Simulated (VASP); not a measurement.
The system is SmBr2.

```
Sm Br
1.0
     0.00000    3.75093    3.75093
     3.75093    0.00000    3.75093
     3.75093    3.75093    0.00000
Sm Br
1 2
Cartesian
  0.0000 0.0000 0.0000
  1.8755 1.8755 1.8755
  5.6264 5.6264 5.6264
```

The cell comes from a database or a generator and needn't be the stable form of this composition.

* Program: VASP 6.6.1
* Task: relaxation of cell and atoms
* Functional: LDA
* Potentials or basis: VASP PAW PBE potentials, release 64 (Sm, Br)
* Cutoff: 600 eV
* k mesh: 5 × 5 × 5
* Occupations: fermi-dirac, width 0.05 eV
* Spin: collinear spin, ferromagnetic start
* Starting moments: [5.0, 0.0, 0.0] μB

At the start: pressure -4.4 GPa; volume 35.18 Å³/atom.

How do energy, volume and symmetry change on relaxing?

Over 13 steps the energy falls by 87.8 meV/atom and the volume is 29.75 Å³/atom (-15.4 %); space group Fm-3m (No. 225, to 0.05 Å); moment 6.00 μB per cell.

The path:
| step | energy change (eV) | largest force (eV/Å) | pressure (GPa) | volume (Å³) |
| --- | --- | --- | --- | --- |
| 1 | 0.0000 | 0.0000 | -4.41 | 105.55 |
| 2 | -0.2569 | 0.0000 | -0.88 | 91.42 |
| 3 | -0.2632 | 0.0000 | 0.06 | 89.39 |
| 4 | -0.2630 | 0.0000 | -0.23 | 89.69 |
| 5 | -0.2630 | 0.0000 | -0.24 | 89.67 |
| 6 | -0.2631 | 0.0000 | -0.23 | 89.59 |
| 7 | -0.2631 | 0.0000 | -0.19 | 89.59 |
| 8 | -0.2631 | 0.0000 | -0.17 | 89.58 |
| 9 | -0.2631 | 0.0000 | -0.19 | 89.57 |
| 10 | -0.2631 | 0.0000 | -0.19 | 89.55 |
| 11 | -0.2632 | 0.0000 | -0.15 | 89.51 |
| 12 | -0.2632 | 0.0000 | -0.08 | 89.42 |
| 13 | -0.2633 | 0.0000 | 0.00 | 89.24 |

Final structure:
```
Sm Br
1.0
     0.00000    3.54691    3.54691
     3.54691    0.00000    3.54691
     3.54691    3.54691    0.00000
Sm Br
1 2
Direct
  0.00000 0.00000 0.00000
  0.25000 0.25000 0.25000
  0.75000 0.75000 0.75000
```

Caveat: the magnetic or orbital state may not be the lowest; the volume moved by over 15 % at a fixed basis, so the end points are rough; the PAW data sets were made with another functional, which shifts forces and pressure a little; without U or exact exchange the f levels are misplaced, which can close gaps and shift moments and volumes.

Run time: the LDA cell relaxation behind this (3 atoms in its input) took 6.9 min of wall time on one MPI rank of Intel Xeon 6975P-C (Granite Rapids). Launch command: `mpirun -np 1 vasp_std > vasp.out`. The host was shared, so the time is rough.
